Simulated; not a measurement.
All numbers below come from an electronic-structure code, DFT PBE, scalar-relativistic, plane waves, PAW. All cells share a 420 eV cutoff and Γ-centred k meshes spaced at most about 0.3 Å⁻¹ (about 0.25 or finer for metals, 2π included). No spin polarisation.

Each guess is relaxed in cell and atoms at zero pressure, on a coarse mesh first where it starts far from rest and then on a converged one. The steps can't lower the symmetry of the start, but it can rise. Energies are static (0 K, no zero-point motion).

Two unrelaxed guesses for ScGaTe₃:

A.

```cif
data_structure
_symmetry_space_group_name_H-M 'Pm-3m'
_symmetry_Int_Tables_number 221
_cell_length_a 5.4245
_cell_length_b 5.4245
_cell_length_c 5.4245
_cell_angle_alpha 90.000
_cell_angle_beta 90.000
_cell_angle_gamma 90.000
_cell_volume 159.62
loop_
_atom_site_label
_atom_site_type_symbol
_atom_site_symmetry_multiplicity
_atom_site_Wyckoff_symbol
_atom_site_fract_x
_atom_site_fract_y
_atom_site_fract_z
_atom_site_occupancy
Sc1 Sc 1 a 0.00000 0.00000 0.00000 1
Ga1 Ga 1 b 0.50000 0.50000 0.50000 1
Te1 Te 3 d 0.50000 0.00000 0.00000 1
```

B.

```cif
data_structure
_symmetry_space_group_name_H-M 'Pm-3m'
_symmetry_Int_Tables_number 221
_cell_length_a 4.9257
_cell_length_b 4.9257
_cell_length_c 4.9257
_cell_angle_alpha 90.000
_cell_angle_beta 90.000
_cell_angle_gamma 90.000
_cell_volume 119.51
loop_
_atom_site_label
_atom_site_type_symbol
_atom_site_symmetry_multiplicity
_atom_site_Wyckoff_symbol
_atom_site_fract_x
_atom_site_fract_y
_atom_site_fract_z
_atom_site_occupancy
Sc1 Sc 1 a 0.00000 0.00000 0.00000 1
Ga1 Ga 1 b 0.50000 0.50000 0.50000 1
Te1 Te 3 c 0.50000 0.50000 0.00000 1
```

Task: Which guess leads to the lower structure, and by how much?

Result: A ends lower, by 0.38 eV/atom. A: Pm-3m at 31.9 Å³/atom → Pm-3m at 35.1 Å³/atom; B: Pm-3m at 23.9 Å³/atom → Pm-3m (cubic perovskite type) at 30.4 Å³/atom. Counting Te atoms around Ga and Sc (those within 1.25 times the shortest such distance or 1.15 times the sum of covalent radii, 1.27 where that leaves under three; the shortest distance is added where it exceeds 1.18 times the sum of covalent radii), the end of A has Sc 6, Ga 12 from 4.0 Å and the end of B has Sc 12 from 3.8 Å, Ga 6. End of A. Conventional cell: a = 5.599 Å. Around Sc lie 6 Te at 2.80 Å; Ga has 12 Te at 3.96 Å (long against the sum of covalent radii); around Te lie 2 Sc at 2.80 Å, 4 Ga at 3.96 Å and 8 Te at 3.96 Å. End of B. Conventional cell: a = 5.338 Å. Sc has 12 Te at 3.77 Å; Ga has 6 Te at 2.67 Å; around Te lie 2 Ga at 2.67 Å, 4 Sc at 3.77 Å and 8 Te at 3.77 Å.

Ends held by symmetry can be saddle points. Neither end is the lowest form computed: that has space group P4/mmm (No. 123) and lies 133 meV/atom below the better end. Spin–orbit coupling, which can matter for Te, is left out. Ga stands nearly free of neighbours here, and without spin polarisation the energy of such atoms comes out too high. Some structure types and database cells were kept out of the candidates from the start, so a known form may be missing.
